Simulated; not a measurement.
Method: DFT PBE, scalar-relativistic, plane waves, PAW. Settings: cutoff 420 eV, Γ-centred meshes spaced at most about 0.3 Å⁻¹, and about 0.25 Å⁻¹ or finer for metals (2π included), Gaussian smearing. No spin polarisation.

All energies are static (0 K, no zero-point motion).

Two forms of YMg2CdSe were relaxed alike.

A.

Space group Cmcm (No. 63). a = 4.578 Å, b = 11.574 Å, c = 9.894 Å, α = 90.00°, β = 90.00°, γ = 90.00°
```json
{"atom": "Y", "site": "4c", "symmetry": "m2m", "x": "0.5000", "y": "0.3941", "z": "0.7500"}
{"atom": "Mg", "site": "8f", "symmetry": "m..", "x": "0.0000", "y": "0.2171", "z": "0.5934"}
{"atom": "Cd", "site": "4c", "symmetry": "m2m", "x": "0.5000", "y": "0.1007", "z": "0.7500"}
{"atom": "Se", "site": "4a", "symmetry": "2/m..", "x": "0.0000", "y": "0.0000", "z": "0.5000"}
```

B.

Space group P4mm (No. 99). a = 3.762 Å, b = 3.762 Å, c = 8.936 Å, α = 90.00°, β = 90.00°, γ = 90.00°
| atom | site | symmetry | x | y | z |
| --- | --- | --- | --- | --- | --- |
| Y | 1b | 4mm | 0.5000 | 0.5000 | 0.0802 |
| Mg | 1a | 4mm | 0.0000 | 0.0000 | 0.6608 |
| Mg | 1a | 4mm | 0.0000 | 0.0000 | 0.3175 |
| Cd | 1b | 4mm | 0.5000 | 0.5000 | 0.4841 |
| Se | 1a | 4mm | 0.0000 | 0.0000 | 0.9575 |

Question: Which is lower in energy, and by how much?

Answer: B is lower, by 146 meV/atom. A has space group Cmcm (No. 63), 26.2 Å³/atom and no gap on its mesh; B has space group P4mm (No. 99), 25.3 Å³/atom and no gap. Counting Cd, Mg or Y atoms around Se (for each partner element, those within 1.25 times its shortest distance or 1.15 times the sum of covalent radii, where it is the nearest in units of that sum or under 1.3; a plus sign parts groups by distance over the sum of covalent radii), A has Se 2+2 and B has Se 5+1. The denser one is the lower, and pressure would at first widen the difference. Origin: A, invented; B, invented, then shaken at random and relaxed again.

A magnetic state wasn't ruled out in cells without spin, among them P4mm. Cells relaxed within their symmetry can be saddle points.
